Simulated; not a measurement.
Turning moments in Fe

We look at Fe: an unrelaxed test cell, picked because its SCF is hard, with 4 atoms per cell. It is a slab with vacuum.

```yaml
crystal:
  lattice:
    - [2.87173, 0.00000, 0.00000]
    - [0.00000, 2.87173, 0.00000]
    - [0.00000, 0.00000, 13.52700]
  atoms:
    - { symbol: Fe, position: [0.00000, 0.00000, 0.34078] }
    - { symbol: Fe, position: [0.50000, 0.50000, 0.44693] }
    - { symbol: Fe, position: [0.00000, 0.00000, 0.55307] }
    - { symbol: Fe, position: [0.50000, 0.50000, 0.65922] }
```

Atoms are numbered from 1 in the order listed.

Computed with DFT, PBE, norm-conserving potentials, plane waves, scalar-relativistic (development build ahead of 0.2.0).

| Item | Value |
| --- | --- |
| Plane-wave cutoff | 1225 eV |
| k-point mesh | 4×4×1 (Γ-centred) |
| Occupations | Gaussian smearing, 0.1 eV |
| Valence electrons | 64 |

Site vectors of these older runs were integrated over wider regions than atomic spheres, and need not add up to the total.

The mesh is coarse, so energy differences (and at times their sign) aren't converged.

Spins are non-collinear; moments are vectors (x, y, z) in μB. Without spin–orbit coupling a common rotation of all moments costs nothing, so only their relative directions matter.

The default search runs further SCF cycles only where the state itself hints at a lower one. With a search on, the program may also reshape the start on open shells.

A converged state need not be the lowest one of the cell; “lowest” counts the 2 runs made.

Where moments are weakly coupled, the SCF can meet its threshold before they have finished turning.

| starting vectors | settings | outcome | final moments | F − F(lowest) (meV/atom) |
| --- | --- | --- | --- | --- |
| Fe1 (0.18, -0.04, -2.39), Fe2 (-0.81, -2.25, 0.18), Fe3 (-1.76, -1.34, -0.93), Fe4 (0.21, -2.02, 1.28) | default search for lower states | not converged after 100 iterations | - | - |
| Fe1 (0.18, -0.04, -2.39), Fe2 (-0.81, -2.25, 0.18), Fe3 (-1.76, -1.34, -0.93), Fe4 (0.21, -2.02, 1.28) | preconditioner LDOS, default search for lower states | converged in 65 iterations | Fe1 (-0.47, -2.57, -1.15), Fe2 (-0.93, -2.18, -0.66), Fe3 (-0.93, -2.18, -0.66), Fe4 (-0.47, -2.57, -1.15) μB (canted; angles of the large moments to the first 15°, 15°, 0°) | 0.0 |

Of two timed runs behind this (inputs of 4 atoms; 1 unconverged or failed), the shorter lasted 2.2 min of wall time and the longer 2.5 min, on 4 threads (processor not recorded).
